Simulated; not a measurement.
All numbers below come from DFT PBE, scalar-relativistic, plane waves, PAW. All cells share a 420 eV cutoff and Γ-centred k meshes spaced at most about 0.3 Å⁻¹ (about 0.25 or finer for metals, 2π included). No spin polarisation in the final relaxations.

All energies are static (0 K, no zero-point motion).

Two forms of GaB5Sb6 were relaxed alike.

1.

```
CELL_PARAMETERS angstrom
3.81800 0.00000 0.00000
0.00000 3.81800 0.00000
0.00000 0.00000 16.45033
ATOMIC_POSITIONS crystal
Ga 0.50000 0.50000 0.50000
B 0.00000 0.00000 0.68404
B 0.50000 0.50000 0.84205
B 0.00000 0.00000 0.00000
B 0.50000 0.50000 0.15795
B 0.00000 0.00000 0.31596
Sb 0.50000 0.00000 0.92105
Sb 0.00000 0.50000 0.07895
Sb 0.50000 0.00000 0.23695
Sb 0.00000 0.50000 0.39482
Sb 0.50000 0.00000 0.60518
Sb 0.00000 0.50000 0.76305
```

2.

```
CELL_PARAMETERS angstrom
6.61530 0.00000 0.00000
-3.30765 5.72902 0.00000
0.00000 0.00000 6.30013
ATOMIC_POSITIONS crystal
Ga 0.00000 0.00000 0.50257
B 0.33333 0.66667 0.49920
B 0.66667 0.33333 0.49920
B 0.00000 0.65672 0.00012
B 0.65672 0.00000 0.00012
B 0.34328 0.34328 0.00012
Sb 0.33333 0.66667 0.86745
Sb 0.00000 0.00000 0.91398
Sb 0.66667 0.33333 0.86745
Sb 0.00000 0.63149 0.36640
Sb 0.63149 0.00000 0.36640
Sb 0.36851 0.36851 0.36640
```

Problem. Which form is favoured at zero pressure, and by what margin per atom?

Solution. Cell 2 is lower, by 6 meV/atom. Cell 1 has Ga and B ordered on zinc blende sites, space group P-4m2 (No. 115), 20.0 Å³/atom and no gap on its mesh; cell 2 has Ga and B ordered on wurtzite sites, space group P31m (No. 157), 19.9 Å³/atom and a gap of 0.53 eV. Counting Sb atoms around B and Ga (those within 1.25 times the shortest such distance or 1.15 times the sum of covalent radii), cell 1 and cell 2 both have Ga 4, B 4. Even the lower one lies +0.35 eV/atom against the reference forms of the elements (uncorrected), so neither is stable at this level. Both come from invented guesses.

Spin–orbit coupling, which can matter for Sb, is left out. Kohn–Sham gaps at this level usually fall short of measured ones. The missing spin–orbit coupling can work the other way here. The zero gap of P-4m2 may come from the functional, which often closes small gaps, or the cell may be a true semimetal. Cells relaxed within their symmetry can be saddle points.

Cost: of two of the runs behind this (PBE cell relaxation; inputs of 12 atoms), the shorter took 56 s of wall time and the longer 5.2 min, on one thread of Intel Xeon 6975P-C (Granite Rapids). Launch command: `dft run input.yaml --threads 1 --pin off --max-ram 2560MiB --backend cpu --events-out ev --progress --plain --runs-dir out`. The hosts were shared with other jobs. The program was a development build.
